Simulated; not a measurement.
GaIr: reading a single point

```
CELL_PARAMETERS angstrom
3.11071 3.12489 -3.03144
-3.01912 3.04252 3.04066
3.00068 0.05041 2.97181
ATOMIC_POSITIONS crystal
Ir 0.18540 0.20886 0.52895
Ir 0.75448 0.76155 0.50216
Ir 0.52416 0.99977 0.99845
Ir 0.99401 0.48427 0.98299
Ga 0.02121 0.04752 0.02337
Ga 0.49413 0.48836 0.01805
Ga 0.76269 0.24538 0.52540
Ga 0.25089 0.75198 0.44548
```

Single point with r2SCAN, no spin polarisation. Cutoff 500 eV, PAW datasets, 4×4×4 Γ-centred k mesh, fermi-dirac filling (width 0.1 eV).

Problem. Which atom feels the largest force, and which way?

Solution. The largest is on Ir1: 5.77 eV/Å, components (0.80, 5.00, -2.76). It makes 126° with the line to a nearest neighbour, Ga5 at 2.30 Å.

Problem. What is the formation energy?

Solution. -0.17 eV an atom against the elements' usual phases (free molecules for gases, crystals otherwise, with no correction for O₂ or N₂), so it is bound against them; other compounds may still compete. Relaxing would lower it.

Problem. Is there a gap?

Solution. It is a metal, with about 2.5 states/eV a cell as the mean within 0.25 eV of the Fermi level, mostly Ir d (69 %) and Ga p (17 %).

Problem. Is the cell too large or too small?

Solution. The pressure is 9.0 GPa (compression positive), so with the atoms held at these fractions the cell would first expand; the forces are large, so a full relaxation may end otherwise. The principal stresses 4.8, 8.7, 13.5 GPa differ, so its shape would change too.

Problem. What do density and ELF say about some of the short contacts?

Solution. Ir–Ga at 2.30 Å: least valence density 0.66 e/Å³ and ELF 0.38 there. Ir–Ir at 2.71 Å: least valence density 0.47 e/Å³ and ELF 0.38 there. Ga–Ga at 2.82 Å: least valence density 0.22 e/Å³ and ELF 0.30 there. Both are smooth PAW fields, read partly inside the augmentation spheres.

Origin: a strained cell with displaced atoms, so it need not be a known compound. Caveats: the k mesh is coarse if the cell is a metal; atoms or cell far from equilibrium.

Timing: the run behind this (8 atoms in its input) took 2.6 min on 2 threads (processor not recorded). The program was a development build.
